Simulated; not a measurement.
**Structure search for TmF4**

These are results of DFT PBE, scalar-relativistic, plane waves, PAW, and for the lanthanide a 4f-in-core norm-conserving potential, in the program, not measurements. Settings: cutoff 690 eV, Γ-centred meshes spaced at most about 0.3 Å⁻¹, and about 0.25 Å⁻¹ or finer for metals (2π included), Gaussian smearing. No spin polarisation.

Formation energies are uncorrected and refer to the elements' standard structures at the same level (F₂ as a molecule).

Temperature and zero-point effects are left out. Only the structures computed here compete, so a lower one can exist. No dispersion correction is applied, so the spacing and binding between layers, chains or molecules are poorly described (F-43m, P6/mmm, P4/mmm), and this can change margins and order among such cells. In Im-3m, P-43m, F-43m, P6/mmm, P4/mmm an odd number of valence electrons (the lanthanide is held trivalent, its 4f shell in the core) allows no gap without spin; another valence of the lanthanide, a larger cell or a magnetic state could open one. A magnetic state wasn't ruled out in cells without spin, among them Im-3m, P-43m, F-43m, P6/mmm, P4/mmm.

Invented guesses were relaxed alike, and ends that match in structure were merged. ΔE counts from the first row. Coordination counts F atoms around Tm (those within 1.25 times the shortest such distance or 1.15 times the sum of covalent radii, 1.27 where that leaves under three). The ends were matched against large subsets of the Crystallography Open Database and the Materials Project, so a missing match doesn't prove that a structure is unreported.

```
#        reached from  type and space group  atoms  Å³/atom  coordination  ΔE (meV/atom)  gap on mesh (eV)  in databases
1  MnGa4 type (Im-3m)       Im-3m (No. 229)      5     13.8          Tm 8              0              0.00      no match
2         random cell       P-43m (No. 215)      5     17.0          Tm 4            361              0.00      no match
3    SO4 type (F-43m)       F-43m (No. 216)      5     36.2          Tm 4            452              0.00      no match
4         random cell      P6/mmm (No. 191)      5     15.9         Tm 12            474              0.00      no match
5         random cell      P4/mmm (No. 123)      5     63.5          Tm 4            627              0.00      no match
```

The lowest: Space group Im-3m (No. 229), cubic, a = 5.162 Å. Tm has 8 F at 2.24 Å; F is surrounded by 2 Tm at 2.24 Å and 6 F at 2.58 Å. Its energy over the elements is −3.15 eV/atom. Whether it is stable depends on the other phases of the system, which aren't compared here. An observed structure of this formula, if there is one, may be missing.

```cif
data_structure
_symmetry_space_group_name_H-M 'Im-3m'
_symmetry_Int_Tables_number 229
_cell_length_a 5.1619
_cell_length_b 5.1619
_cell_length_c 5.1619
_cell_angle_alpha 90.000
_cell_angle_beta 90.000
_cell_angle_gamma 90.000
_cell_volume 137.54
loop_
_atom_site_label
_atom_site_type_symbol
_atom_site_symmetry_multiplicity
_atom_site_Wyckoff_symbol
_atom_site_fract_x
_atom_site_fract_y
_atom_site_fract_z
_atom_site_occupancy
Tm1 Tm 2 a 0.00000 0.00000 0.00000 1
F1 F 8 c 0.25000 0.25000 0.75000 1
```

The second: Space group P-43m (No. 215), cubic, a = 4.397 Å. Around Tm lie 4 F at 2.02 Å; around F lies 1 Tm at 2.02 Å. Counting F atoms around Tm, the first has Tm 8 and the second has Tm 4. Cells relaxed within their symmetry can be saddle points.

Space group P-43m (No. 215). a = 4.397 Å, b = 4.397 Å, c = 4.397 Å, α = 90.00°, β = 90.00°, γ = 90.00°
```csv
atom,site,symmetry,x,y,z
Tm,1b,-43m,0.5000,0.5000,0.5000
F,4e,.3m,0.2344,0.2344,0.2344
```

Some structure types and database cells were kept out of the candidates from the start, so a known form may be missing.

The lanthanide is trivalent by construction, without f bands, f moments or other valences. The reference runs of the other elements, and any phases without the lanthanide, used 420 eV, which shifts energies against them by under 10 meV/atom. The lanthanide's reference is the lowest of its hcp, dhcp and fcc cells.
